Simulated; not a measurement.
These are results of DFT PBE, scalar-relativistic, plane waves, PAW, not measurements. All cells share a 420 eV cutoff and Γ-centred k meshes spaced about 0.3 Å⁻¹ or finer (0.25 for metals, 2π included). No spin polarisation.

Temperature and zero-point effects are left out.

Two forms of RbPd₄N₃ were relaxed alike.

A.

```
Rb Pd N
1.0
    -2.79239    2.96057    4.70423
     2.79239   -2.96057    4.70423
     2.79239    2.96057   -4.70423
Rb Pd N
1 4 3
Direct
  0.00000 0.50000 0.50000
  0.35029 0.09696 0.74667
  0.64972 0.39639 0.74667
  0.64972 0.90304 0.25333
  0.35029 0.60361 0.25333
  0.94084 0.94084 0.00000
  0.05916 0.05916 0.00000
  0.50000 0.50000 0.00000
```

B.

```
Rb Pd N
1.0
     5.50578    0.00000    0.00000
     0.00000    5.50578    0.00000
     0.00000    0.00000    6.18578
Rb Pd N
1 4 3
Direct
  0.50000 0.50000 0.06247
  0.76483 0.76483 0.56084
  0.23517 0.23517 0.56084
  0.23517 0.76483 0.56084
  0.76483 0.23517 0.56084
  0.00000 0.00000 0.39811
  0.50000 0.00000 0.66137
  0.00000 0.50000 0.66137
```

Task: Which form is favoured at zero pressure, and by what margin per atom?

Result: B is lower, by 24 meV/atom. A has space group Immm (No. 71), 19.4 Å³/atom and no gap on its mesh; B has space group P4mm (No. 99), 23.4 Å³/atom and no gap. Counting N atoms around Pd and Rb (those within 1.25 times the shortest such distance or 1.15 times the sum of covalent radii; a plus sign parts nearer from farther groups; the shortest distance is added where it is long for a bond), A has Rb 6, Pd 1 and B has Rb 4+8 from 3.7 Å, Pd 3. A holds N–N pairs as short as in free N₂ molecules (shortest 1.11 Å); in B the shortest N–N distance is 3.20 Å. The lower one is the more open, so pressure narrows the difference. Even the lower one lies +0.64 eV/atom against the reference forms of the elements (uncorrected), so neither is stable at this level. In A, Rb is surrounded by 6 N at 2.85–2.96 Å and 12 Pd at 3.57 Å; around Pd lie 1 N at 2.00 Å, 3 Pd at 2.76–2.83 Å, 1 N at 3.08 Å, 2 N at 3.37 Å, 2 Pd at 3.51 Å and 3 Rb at 3.57 Å; N on a site of symmetry mm2 is surrounded by 1 N at 1.11 Å and 2 Rb at 2.85 Å; 1 more site not described. In B, around Rb lie 4 N at 3.71 Å and 8 Pd at 3.71–3.73 Å; Pd is surrounded by 3 N at 2.05–2.09 Å, 2 Pd at 2.59 Å, 2 Pd at 2.92 Å, 1 Pd at 3.66 Å and 2 Rb at 3.71–3.73 Å; N on a site of symmetry 4mm has 4 Pd at 2.09 Å; 1 more site not described. Both come from trial cells of a structure search.

For metals, differences of a few meV/atom aren't resolved. The zero gap of P4mm may come from the functional, which often closes small gaps, or the cell may be a true semimetal. Trial moments fell under 0.15 μB along the way in Immm and P4mm; another start might hold them. Cells relaxed within their symmetry can be saddle points.

Wall times with 8 atoms in the input, where recorded: PBE single point (4 runs), 22 to 50 s each; PBE cell relaxation (2 runs), 2.4 to 3.5 min each. They ran on one thread of Intel Xeon 6975P-C (Granite Rapids). Launch command: `dft run input.yaml --threads 1 --pin off --max-ram 2560MiB --backend cpu --events-out ev --progress --plain --runs-dir out`. Each time covers all that its run computed. The hosts were shared with other jobs. The program was a development build.
